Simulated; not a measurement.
Sr-87 nuclear quadrupole resonance in Sr3Ti2O7

Cell: a structure deposited in the COD, ions relaxed with PBE at fixed cell.

```cif
data_Sr3Ti2O7
_symmetry_space_group_name_H-M 'I4/mmm'
_symmetry_Int_Tables_number 139
_cell_length_a 3.8990
_cell_length_b 3.8990
_cell_length_c 20.4000
_cell_angle_alpha 90.000
_cell_angle_beta 90.000
_cell_angle_gamma 90.000
loop_
_atom_site_label
_atom_site_type_symbol
_atom_site_symmetry_multiplicity
_atom_site_Wyckoff_symbol
_atom_site_fract_x
_atom_site_fract_y
_atom_site_fract_z
Sr1 Sr 2 b 0.0000 0.0000 0.5000
Sr2 Sr 4 e 0.0000 0.0000 0.3153
Ti Ti 4 e 0.0000 0.0000 0.0979
O6 O 2 a 0.0000 0.0000 0.0000
O7 O 4 e 0.0000 0.0000 0.1942
O9 O 8 g 0.0000 0.5000 0.0963
```

One atom of each set is listed; the run and its k-mesh use a cell of 12 atoms with edges of 10.57, 10.57, 10.57 Å.

Level of theory: DFT, r2SCAN, plane waves and PAW (field gradients read without the response of the frozen cores, which leaves them typically 4 to 6 % off), scalar-relativistic, 500 eV cutoff, Γ-centred 7×7×7 k-points, Fermi–Dirac smearing 0.02 eV.

Sr-87: I = 9/2, Q = 305.0 mb (year-2017 value). Static lattice, zero field.

Sites with a gradient: Sr1 (1 atom; 12 O at 2.76–2.77 Å); Sr2 (2 atoms; 9 O at 2.47–2.76 Å).

**Question.** The simulated spectrum has lines at 0.403, 0.806, 1.21, 1.44, 1.61, 2.87, 4.31, 5.74 MHz. Sort them into the sets that belong together, and say which site each set most likely comes from.

**Answer.** For I = 9/2 and η = 0 the lines are |C_Q|/24 times 1, 2, 3 and 4; η shifts the lowest up most. Sr1: 0.403, 0.806, 1.21, 1.61 MHz (|C_Q| = 9.67 MHz, η = 0.00). Sr2: 1.44, 2.87, 4.31, 5.74 MHz (|C_Q| = 34.5 MHz, η = 0.00).

The sites follow from the calculation. An axis of threefold or higher order runs through Sr1 and Sr2, so V_zz lies along it and η is zero. Like point charges on the first shell alone (each adding as 1/d³) would give the same order.

Without spin–orbit coupling (the program notes it for Sr) the gradients can shift by some per cent, and by up to a factor of two, as the program warns.

Hardware: 1 thread of AMD EPYC 9R14 (Zen 4) (x86_64; 16 cores open to the job, memory cap 3.0 GiB, no GPU), a shared host with a load of 0.2 a core. Wall time 28 s, CPU time 28 s, peak memory 0.91 GiB.
